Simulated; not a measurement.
Relaxed sheet of Ti$_{2}$NCl$_{2}$ (a trial structure of the M2XT2 fcc type):

```
CELL_PARAMETERS angstrom
3.20072 0.00000 0.00000
-1.60036 2.77190 0.00000
0.00000 0.00000 35.77061
ATOMIC_POSITIONS crystal
Ti 0.33333 0.66667 0.50367
Ti 0.66667 0.33333 0.44683
N 0.00000 0.00000 0.47525
Cl 0.66667 0.33333 0.55061
Cl 0.33333 0.66667 0.39989
```

These are results of DFT PBE+D3(BJ), scalar-relativistic, plane waves, PAW, not measurements. Plane waves to 420 eV, a k mesh through Γ of 12×12×1 on the computed 5-atom cell and Gaussian smearing (0.10 eV); no spin polarisation. No periodic images along c.

Atoms relax at each strain; stress is positive in compression. Unstrained: gap none (metal or semimetal), thickness 5.391 Å.

Problem. How does it respond to strain along x (y held) of -2, +2, +5 %?

Solution.
```json
{"strain (%)": "-2", "ΔE (meV/cell)": "19.2", "σxx (N/m)": "3.73", "σyy (N/m)": "1.23", "gap": "none (metal or semimetal)", "thickness (Å)": "5.427"}
{"strain (%)": "+2", "ΔE (meV/cell)": "18.2", "σxx (N/m)": "-3.27", "σyy (N/m)": "-1.21", "gap": "none (metal or semimetal)", "thickness (Å)": "5.356"}
{"strain (%)": "+5", "ΔE (meV/cell)": "108.3", "σxx (N/m)": "-7.57", "σyy (N/m)": "-2.75", "gap": "none (metal or semimetal)", "thickness (Å)": "5.307"}
```

Spin polarisation was left out, and a magnetic state may lie lower.

Wall time of the runs with 5 atoms in the input, where recorded: PBE+D3(BJ) cell relaxation, 39 s on 4 threads of Arm Neoverse N1; PBE+D3(BJ) relaxation (3 runs), 60 to 81 s each on 2 threads (processor not recorded). Each time covers all that its run computed. Some hosts were shared, and the program was a development build.
